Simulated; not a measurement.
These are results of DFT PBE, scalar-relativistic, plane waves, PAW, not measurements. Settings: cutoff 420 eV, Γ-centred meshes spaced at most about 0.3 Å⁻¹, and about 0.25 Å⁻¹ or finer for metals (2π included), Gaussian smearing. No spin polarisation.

These are static total energies at zero pressure.

Compare these two cells of Si4Mo, each relaxed at this level.

A.

```yaml
crystal:
  lattice:
    - [-1.66541, 1.66541, 6.32725]
    - [1.66541, -1.66541, 6.32725]
    - [1.66541, 1.66541, -6.32725]
  atoms:
    - { symbol: Si, position: [0.40174, 0.40174, 0.00000] }
    - { symbol: Si, position: [0.79008, 0.79008, 0.00000] }
    - { symbol: Si, position: [0.20992, 0.20992, 0.00000] }
    - { symbol: Si, position: [0.59826, 0.59826, 0.00000] }
    - { symbol: Mo, position: [0.00000, 0.00000, 0.00000] }
```

B.

```yaml
crystal:
  lattice:
    - [-2.31935, 2.67033, 3.25570]
    - [2.31935, -2.67033, 3.25570]
    - [2.31935, 2.67033, -3.25570]
  atoms:
    - { symbol: Si, position: [0.04783, 0.32304, 0.72479] }
    - { symbol: Si, position: [0.95217, 0.67697, 0.27521] }
    - { symbol: Si, position: [0.40176, 0.67697, 0.72479] }
    - { symbol: Si, position: [0.59824, 0.32304, 0.27521] }
    - { symbol: Mo, position: [0.00000, 0.00000, 0.00000] }
```

Question: Which would you expect to be lower, and how large is the difference?

Answer: A is lower, by 75 meV/atom. A has space group I4/mmm (No. 139), 14.0 Å³/atom and no gap on its mesh; B has space group Immm (No. 71), 16.1 Å³/atom and no gap. Counting Si atoms around Mo (those within 1.25 times the shortest such distance or 1.15 times the sum of covalent radii; a plus sign parts nearer from farther groups), A has Mo 10 and B has Mo 4+8. A and B both hold Si–Si bonds in all directions. The denser one is the lower, and pressure would at first widen the difference. Even the lower one lies +0.06 eV/atom against the reference forms of the elements (uncorrected), so neither is stable at this level. In A, around Si on its first site lie 2 Si at 2.43–2.49 Å, 4 Mo at 2.66 Å and 4 Si at 2.75 Å; around Si on its second site lie 5 Si at 2.43–2.56 Å, 1 Mo at 2.66 Å and 4 Si at 2.75 Å; around Mo lie 10 Si at 2.66 Å and 4 Mo at 3.33 Å. In B, Si has 4 Si at 2.30–2.52 Å, 1 Mo at 2.57 Å, 2 Mo at 2.85 Å and 1 Si at 2.94 Å; Mo is surrounded by 4 Si at 2.57 Å and 8 Si at 2.85 Å. Both come from invented guesses.

Cells relaxed within their symmetry can be saddle points.
